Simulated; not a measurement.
## Charge transition levels of F started in the widest void in cubic perovskite BaZrO3

Supercell of 41 atoms (a = 8.362 Å, b = 8.362 Å, c = 8.362 Å, α = 90.00°, β = 90.00°, γ = 90.00°), the single k point (¼, ¼, ¼) without its symmetry partners, the program with PAW and plane waves, without spin–orbit coupling. Each charge state was relaxed with PBEsol; other functionals are single points on PBEsol atoms; where several starts ran, each row takes the lowest. The valence top and gap of the host come from its small cell on a dense mesh, with the band extrema sought between the mesh points, lined up by the mean potential. Energies hold the monopole and alignment terms (assumed dielectric constant 40) and put the Fermi level at the host's valence top.

HSE06 (host gap 4.74 eV):

```csv
charge,energy less that of q = +1 (eV),moment (μB),nearest atoms to the placed atom or the middle of the vacant sites (Å)
+1,0.000,0.0 (absolute 2.2),"O 2.14, Zr 2.17, O 2.36, Ba 2.49, Ba 2.50, O 2.71"
−1,1.976,0 (no spin),"O 2.24, Zr 2.35, Zr 2.35, Ba 2.45, Ba 2.45, O 2.47"
```

Q: Where do the HSE06 transition levels lie? A level (q/q′) is [E(q′) − E(q)]/(q − q′).

A: Among the charges computed, from the valence top: (+1/−1) at 0.99 eV, across charges that are missing here (it is a level only if those are never the lowest).

PBEsol (host gap 3.17 eV):

```csv
charge,energy less that of q = +1 (eV),moment (μB),nearest atoms to the placed atom or the middle of the vacant sites (Å)
+1*,0.000,0 (no spin),"Zr 2.11, O 2.23, O 2.24, Ba 2.48, Ba 2.49, O 2.81"
0,0.096,1.0,"Zr 2.14, O 2.26, O 2.27, Ba 2.45, Ba 2.46, O 2.77"
−1,0.576,0 (no spin),"O 2.24, Zr 2.35, Zr 2.35, Ba 2.45, Ba 2.45, O 2.47"
```

Q: Where do the PBEsol transition levels lie? A level (q/q′) is [E(q′) − E(q)]/(q − q′).

A: Among the charges computed, from the valence top: (+1/0) at 0.10 eV (with a starred state); (0/−1) at 0.48 eV.

* the charge sits partly or wholly in a band of the host, so this cell can't place a level with this state, and a match or miss with it says little.

A level within a few tenths of an eV of an edge may be shallow, or near the edge only because that functional's gap is too small. A cell of this size at one k point can't place a shallow carrier.

Semilocal functionals tend to spread a hole or an electron that a hybrid traps, and a hybrid on PBEsol atoms lacks the distortion that traps it.

Each state relaxed from few starts and may have missed a lower structure; the structure can change with the charge, also beyond the atoms listed.

The ideal cubic host may itself distort around the defect, which enters these energies.

By PBEsol the host's top filled band at this k point lies 0.17 eV below the valence top and its lowest empty band 0.67 eV above the conduction edge. A charge in those bands shifts the levels by as much, and the point-charge term doesn't apply to it.

Interstitial fluorine acts here as an electron acceptor. In HSE06 the negative state falls below the positive one once the Fermi level passes 0.99 eV, low in the gap, and PBEsol also puts (0/−1) low, at 0.48 eV. Fluorine is more electronegative than oxygen, so its 2p shell fills to give fluoride, and the electrons missing in the neutral and positive states probably come mostly from O 2p states. The HSE06 positive state fits this: a zero net moment with an absolute moment of 2.2 suggests two holes of opposite spin in different regions, not a closed-shell F⁺ ion. Its shortest F–O distance, 2.14 Å, is also far too long for a covalent O–F bond.

In the negative state the two Zr contacts at 2.35 Å are long for Zr–F bonds, as expected of a fluoride ion shared between cations. None of this shows that fluorine makes the material p-type, since on an oxygen site it would normally be a donor, and the two sites are not compared.

Wall time of the runs: PBEsol single point (7 runs), 1.1 to 9.9 s each on 2 to 8 threads, plus one NVIDIA GB300 GPU for 2 of the runs; HSE06 single point (9 runs), 3.9 s to 14 min each on 2 to 8 threads, plus one NVIDIA GB200 or GB300 GPU for 3 of the runs; PBEsol relaxation (3 runs, 41 atoms), 13 to 52 s each on 7 to 8 threads, plus one NVIDIA GB200 GPU for one of the runs. They ran on 2 to 8 threads of Arm Neoverse V2 (where recorded), plus one NVIDIA GB200 or GB300 GPU for 6 of the runs. Each time covers all that its run computed. Some machines were shared, and the program was a development build.
